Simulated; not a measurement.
## LaP: what a change of element does

Computed with an electronic-structure code (plane waves, PAW, 500 eV cutoff): r²SCAN, scalar-relativistic, spin polarisation where moments were expected, Gaussian smearing of 0.05 eV.

LaP was relaxed to zero pressure in the zincblende structure, built from a prototype.

The structure is cubic, space group F-43m (No. 216). The conventional cell has a = 6.633 Å, b = 6.633 Å, c = 6.633 Å, α = 90.00°, β = 90.00°, γ = 90.00°. La (site symmetry -43m) is surrounded by 4 P at 2.87 Å. Around P (site symmetry -43m) lie 4 La at 2.87 Å. Neighbours are those within 15 % of a site's shortest distance, so a longer bond may be listed from one end only.

Results for LaP: a (Å) 6.633, V (Å³/atom) 36.48, shortest unlike bond (Å) 2.87, gap (eV) 1.74, B0 (GPa) 48, E_f (eV/atom) -1.33.

Task: All P is replaced by Sb and the cell relaxed again in the same space group. What comes out?

Result: LaSb: a (Å) 7.276, V (Å³/atom) 48.15, shortest unlike bond (Å) 3.15, gap (eV) 1.54, B0 (GPa) 35, E_f (eV/atom) -0.97.

The volume changes by +32.0 %, or +9.7 % in mean length, and the shortest unlike bond by 0.28 Å. The bulk modulus goes from 48.4 to 34.6 GPa. The formation energy moves by 0.36 eV/atom, so LaP is the more strongly bound against its own elements. For P, Sb the 3 valence electrons of La just fill the anion's shell; these members are gapped.

Whether LaP and LaSb form in this structure isn't claimed. The heavy elements are treated without spin–orbit coupling. All functionals run on datasets generated with PBE. The gaps are differences of one-electron levels. E_f is the formation energy from the elements run alike, at 0 K, without zero-point energy or dispersion between the molecules, chains or layers of the solid elements; it is good to about 0.01 eV/atom as a calculation.

All runs used the PAW datasets of the set soft_2.

Time and hardware: 12 of the runs behind this (r2SCAN single point; inputs of 2 atoms) needed 1.4 to 17 s of wall time each (median 2.6 s), on 2 threads of Arm Neoverse V2 (where recorded). Launch command of the longest: `dft run input.yaml --threads 2 --pin off --max-ram 2662MiB --backend cpu --events-out ev --progress --plain --runs-dir out`. Some hosts were shared with other jobs. The program was a development build.
